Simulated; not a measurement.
What DFT gives for CsYbS2

```
Yb S Cs
1.0
     2.07279    3.60580    0.07908
    -2.00381    3.56598    0.05831
     0.01641   -2.24010    7.69461
Yb S Cs
1 2 1
Direct
  0.49453 0.48174 0.49449
  0.26051 0.26670 0.70690
  0.75815 0.83156 0.32578
  0.03343 0.96633 0.00799
```

Level: PBEsol, spin-orbit coupling; 420 eV; 5×5×3 (shifted by 0.5, 0, 0.5 steps) mesh; fermi-dirac occupations (width 0.1 eV); the program, fixed geometry.

No atom carries over 0.3 μB, and the net moment is 0.29 μB a cell; the state need not be the lowest.

Stress: The pressure is -0.2 GPa (compression positive), so with the atoms held at these fractions the cell is close to zero pressure; the forces are large, so a full relaxation may end otherwise. The principal stresses -3.3, -0.6, 3.3 GPa differ, so its shape would change too.
Forces: The largest is on Yb1: 1.92 eV/Å, components (-0.99, 1.08, 1.24). It makes 163° with the line to a nearest neighbour, S3 at 2.47 Å, pointing away from it.
Electronic structure: It is a metal, with about 7.6 states/eV a cell as the mean within 0.25 eV of the Fermi level, mostly Yb f (71 %) and S p (25 %).
Charges: Bader charges in e: Cs +0.75, Yb +1.71, S -1.26 to -1.21. In the mean Yb gives up most and S takes most.

Origin: a cell with some sites substituted, so it need not be a known compound. Caveats: the k mesh is coarse if the cell is a metal; atoms or cell far from equilibrium; the SCF threshold is loose for a stress; f levels without a U or exact exchange are poorly placed.

Cost: the run behind this (4 atoms in its input) took 9.6 min of wall time on 2 threads (processor not recorded). The program was a development build.
